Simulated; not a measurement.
# Calculated with an electronic-structure code: YbMn$_{2}$Bi$_{2}$, settings compared

Input:

```yaml
crystal:
  lattice:
    - [2.30878484, 3.99892931, 0.0]
    - [-2.30878484, 3.99892931, 0.0]
    - [0.0, 0.0, 7.47020649]
  atoms:
    - { symbol: Yb, position: [0.0, 0.0, 0.0] }
    - { symbol: Bi, position: [0.6667, 0.6666, 0.24119] }
    - { symbol: Bi, position: [0.3333, 0.3334, 0.75881] }
    - { symbol: Mn, position: [0.6667, 0.6666, 0.6308], spin: -4.3 }
    - { symbol: Mn, position: [0.3333, 0.3334, 0.3692], spin: 4.3 }
kpoints:
  mp_grid: { grid: [5, 5, 3], shift: [0, 0, 0] }
magnetization:
  spin_polarized: true
scf:
  occupations: { method: fermi_dirac }
hamiltonian:
  pseudopotentials: { kind: paw }
  xc: pbe
  hubbard:
    projectors: all-electron-ortho-atomic
    sites:
      - { species: Mn, l: d, u_eff: 1.35 }
      - { species: Yb, l: f, u_eff: 4.88 }
basis:
  ecutwfc: 420
output:
  forces: true
  stress: true
  eigenvalues: true
```

Launch command:

```bash
dft run input.yaml --threads 1 --pin off --max-ram 2560MiB --backend cpu --events-out ev --progress --plain --runs-dir out
```

Origin of the cell: a known structure type with other elements, at an estimated volume, so it need not be a known compound.

The smearing width isn't typed, so it takes its default of 0.1 eV.

Output of this run (shortened):

```
SCF iter   1: F=—  HF=-46384.242837 eV  Δρ=2.03e-2  dr2=1.91e0  dr2_m=9.07e-2  M=0.000 μB ∫|m|=8.916 μB
SCF iter   2: F=—  HF=-46384.182832 eV  Δρ=1.10e-2  dr2=3.88e-1  dr2_m=7.41e-2  M=0.000 μB ∫|m|=9.169 μB
SCF iter   3: F=—  HF=-46384.420253 eV  Δρ=7.39e-3  dr2=2.07e-1  dr2_m=3.06e-2  M=0.000 μB ∫|m|=9.265 μB  defer=68
SCF iter   4: F=—  HF=-46384.795342 eV  Δρ=4.72e-3  dr2=1.82e-1  dr2_m=3.30e-4  M=-0.000 μB ∫|m|=9.423 μB  defer=88
SCF iter   5: F=—  HF=-46384.839149 eV  Δρ=2.35e-3  dr2=4.38e-2  dr2_m=3.93e-4  M=0.000 μB ∫|m|=9.433 μB  defer=88
[… 5 lines left out …]
SCF iter  11: F=—  HF=-46384.815648 eV  Δρ=5.45e-5  dr2=2.27e-5  dr2_m=1.31e-7  M=-0.000 μB ∫|m|=9.405 μB  defer=86
SCF iter  12: F=—  HF=-46384.815649 eV  Δρ=2.71e-5  dr2=5.08e-6  dr2_m=8.73e-8  M=-0.000 μB ∫|m|=9.404 μB  defer=86
SCF iter  13: F=—  HF=-46384.815650 eV  Δρ=1.25e-5  dr2=1.84e-6  dr2_m=6.60e-9  M=0.000 μB ∫|m|=9.405 μB  defer=86
SCF iter  14: F=—  HF=-46384.815650 eV  Δρ=6.16e-6  dr2=3.82e-7  dr2_m=2.46e-9  M=-0.000 μB ∫|m|=9.405 μB  defer=86
SCF iter  15: F=-46384.815650 eV  HF=-46384.815650 eV  Δρ=2.78e-6  dr2=4.39e-8  dr2_m=3.17e-9  M=-0.000 μB ∫|m|=9.404 μB
SCF 1 converged in 15 iterations: F = -46384.815650 eV  dr2 = 4.39e-8
SCF converged after 15 iterations
Magnetization: -0.0000 μB (42.0000 up, 42.0000 down)
Absolute magnetization: 9.4091 μB (∫|ρ↑−ρ↓|, with the PAW one-centre terms)
Spin contamination: 4.7660 ħ² per cell (⟨S²⟩ above its minimum at these occupations)
Per-site moments (μB) at R_I (Å): [(6.342e-8, 1.327209), (-0.002135, 1.168207), (0.002135, 1.168207), (-4.283459, 1.168207), (4.283459, 1.168207)]
Free energy (F): -46384.815650 eV
Harris-Foulkes:  -46384.815650 eV  (|F-HF|=5.48e-8)
Internal energy: -46384.793164 eV  (E = F + TS)
E sigma→0 (E₀):  -46384.804407 eV
Entropy (-TS):   -0.022486 eV (-4.497 meV/atom)
Fermi energy:    11.062570 eV
--- Per-component energies (eV) ---
  E_band       = -806.535764
  E_kinetic    = 1558.289698
  E_local      = -14237.288012  (includes V_loc(G=0)·N_el)
  E_nonlocal   = 2180.977839
  E_hartree    = 5794.193855
  E_xc         = -684.916886
  E_vxc        = -772.426479  (∫ρ·V_xc dr)
  E_hubbard    = 0.814039  (on-site DFT+U / exact-exchange correction)
  E_vhub       = -39.773333  (the Hubbard potential's part of the band-sum identity)
  E_paw        = -31302.071656  (= ΣΔE_a)
  E_vpaw       = -1084.708160  (= ΣTr[D̂ρ^β])
  E_aug_tail   = -0.000893  (compensation charges beyond the density's cutoff)
  E_ewald      = -9694.791149
  E_smearing   = -0.022486  (= −TS)
[… 4 lines left out …]
  atom   2  Bi    -0.002229     0.001287     0.316688
  atom   3  Bi     0.002229    -0.001287    -0.316688
  atom   4  Mn    -0.001735     0.001002    -0.406691
  atom   5  Mn     0.001735    -0.001002     0.406691
  max |Σ_I F_I| component: 7.42e-8 eV/Å
--- Stress (GPa, compression-positive) ---
        2.106804       0.003557       0.001912
        0.003557       2.110911      -0.001104
        0.001912      -0.001104       0.109864
  P = ⅓ Tr σ = 1.4425 GPa (14.425 kbar)
Occupation matrices written to <dir>
```

The same input was run again with these changes:

1. `scf.initial_density.chi_scale` default → 0.1; `crystal.symmetry` default → { detect: false }
2. `hamiltonian.dispersion` default → d3bj
3. `magnetization` { spin_polarized: true } → default; `crystal.atoms[0].spin` default → 2.0; `scf.max_iter` default → 50; typed moments: Yb1 2, Mn4 -4.3, Mn5 4.3

| run | end | SCF iterations | P (GPa) | max force component (eV/Å) | gap on mesh (eV) | moment (μB) | ΔE(σ→0) (meV/atom) |
| --- | --- | --- | --- | --- | --- | --- | --- |
| base | converged | 15 | 1.44 | 0.407 | – | 0.00 | 0 |
| 1 | converged | 15 | 1.44 | 0.407 | – | 0.00 | 0.00 |
| 2 | converged | 15 | -1.14 | 0.419 | – | 0.00 | – |
| 3 | input refused | 0 | – | – | – | – | – |

Energies are compared only where functional, datasets, charge and starting cell are the same.

Caveats of the base run: no spin-orbit coupling, though heavy elements are present; one start, so the magnetic state may not be the lowest; the k mesh is coarse if the cell is a metal.

The base run took 46 s on 1 thread of Intel(R) Xeon(R) 6975P-C (Granite Rapids), on a shared host, peak memory 0.74 GiB, from the program's own first density.
